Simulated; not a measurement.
# Course of a relaxation: LiNiF4

A trial structure of LiNiF4 was built thus: random cell by space group and Wyckoff sites (F-43m, No. 216). Its size is a rough estimate.

```cif
data_structure
_symmetry_space_group_name_H-M 'P 1'
_symmetry_Int_Tables_number 1
_cell_length_a 4.8967
_cell_length_b 4.8967
_cell_length_c 4.8967
_cell_angle_alpha 60.000
_cell_angle_beta 60.000
_cell_angle_gamma 60.000
_cell_volume 83.02
loop_
_atom_site_label
_atom_site_type_symbol
_atom_site_fract_x
_atom_site_fract_y
_atom_site_fract_z
_atom_site_occupancy
Li1 Li 0.75000 0.75000 0.75000 1
Ni1 Ni 0.25000 0.25000 0.25000 1
F1 F 0.91027 0.91027 0.91027 1
F2 F 0.91027 0.91027 0.26919 1
F3 F 0.91027 0.26919 0.91027 1
F4 F 0.26919 0.91027 0.91027 1
```

The calculation used an electronic-structure code, DFT PBE, scalar-relativistic, plane waves, PAW. Cutoff 420 eV, Gaussian smearing, Γ-centred meshes. Cell and atoms relax first on a coarse mesh and then on a finer one. In between, the cell is made exact in the group found at 0.06 Å. In metals the finer mesh still leaves noise of several meV/atom or more. The steps can't lower the symmetry of their start. Collinear spin, starting moments Ni 2.0 μB.

Steps on the 4×4×4 mesh (6 atoms, 9 steps). The free energy counts from the last step; the plane-wave basis is renewed at times, which shifts energy and pressure.

```csv
step,ΔF (meV/atom),V (Å³/atom),P (GPa),largest force component (eV/Å)
1,990.9,13.84,25.19,7.116
2,258.7,14.21,7.37,2.773
3,61.4,13.73,5.38,1.056
4,16.1,14.15,3.04,0.267
5,8.0,14.79,0.63,0.066
6,8.0,14.97,0.04,0.009
7,1.2,14.97,0.94,0.009
8,1.3,15.24,0.27,0.001
9,0.0,15.24,0.30,0.001
```

The relaxed structure, after a last relaxation on the converged mesh:

```xyz
6
Lattice="0.0000 3.5876 3.5876 3.5876 0.0000 3.5876 3.5876 3.5876 0.0000" Properties=species:S:1:pos:R:3 pbc="T T T"
Li    5.3814    5.3814    5.3814
Ni    1.7938    1.7938    1.7938
F     6.3531    4.4097    4.4097
F     4.4097    6.3531    4.4097
F     4.4097    4.4097    6.3531
F     6.3531    6.3531    6.3531
```

The symmetry stays F-43m (No. 216). The volume per atom grows by 11.2 %, from 13.8 to 15.4 Å³. The shortest distance goes from 1.76 Å (F–F) to 1.68 Å (Li–F). The energy falls by about 0.99 eV/atom (the start's value is from the coarse mesh). The end is written in a standard setting, so origin, axes and order of atoms can differ from the start's. Li has 4 F at 1.68 Å; Ni has 12 F at 2.95 Å (long against covalent radii, as for large ions); F has 1 Li at 1.68 Å, 3 F at 2.33 Å, 3 F at 2.75 Å and 3 Ni at 2.95 Å.

```yaml
Volume_per_atom: 15.4 Å³
Density: 2.5 g/cm³
Energy_over_the_elements: −0.62 eV/atom
Gap_on_the_10×10×10_mesh_of_the_6-atom_cell: 0 eV (a metal)
Net_moment_per_atom: 0.50 μB
Moment_by_site: Ni 1.5; F 0.3 (×4) μB
```

The zero of energy is the elements' standard structures at the same level (F₂ as a molecule); no fitted shifts are applied.

The last run used collinear spin and Gaussian smearing of 0.10 eV. No dispersion correction is applied, so the spacing and binding between layers, chains or molecules are poorly described. In such compounds of Ni a zero gap at this level may well be an artefact, since no Hubbard U is applied. The magnetic state reached may not be the lowest. Symmetry constrained the relaxation, so the result can be a saddle point. In all, the 3 runs took 9.6 min on 1 thread of Arm Neoverse N1, on a shared host. Another cell of LiNiF4 relaxed alike, in P6/mmm, lies 0.31 eV/atom lower, so this cell isn't the stable form at this level.
